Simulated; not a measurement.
## SiO$_{2}$: relaxed-ion elastic tensor

Computed with DFT PBE+D3(BJ), scalar-relativistic, plane waves, PAW. Plane waves to 420 eV; Γ-centred k mesh 12×12×6; fixed occupations. No spin polarisation.

The cell, relaxed at this level:
```
Si O
1.0
     2.32733   -1.34367    0.00983
     2.32733    1.34367    0.00983
    -1.57484    0.00000    4.56867
Si O
1 2
Direct
  0.00000 0.00000 0.00000
  0.26651 0.26651 0.80003
  0.73349 0.73349 0.19997
```

It was reached by relaxing an invented guess, and it needn't be the stable form of this composition.

(1) Give the relaxed-ion elastic constants (GPa, Voigt order xx yy zz yz xz xy, on the Cartesian axes of the cell above).

(2) Is the crystal stable against homogeneous strain?

(3) And the moduli of a polycrystal (Hill averages)?

Results:

(1)
C11 = 497.8, C12 = 108.4, C13 = 8.1, C15 = 6.2, C22 = 498.2, C23 = 8.1, C25 = -4.0, C33 = 42.8, C35 = 0.1, C44 = 8.6, C46 = -3.6, C55 = 8.7, C66 = 194.9 GPa; the others vanish.

(2) Yes: the least eigenvalue of the tensor is 8.5 GPa.

(3) B = 91 GPa, G = 61 GPa, E = 149 GPa, ν = 0.23.

The PBE+D3(BJ) elastic-constant run behind this (3 atoms in its input) took 1.7 min of wall time on one thread of AMD EPYC 9R45 (Zen 5), with a peak memory of 0.49 GiB. The host was shared, so the time is rough. The program was a development build.
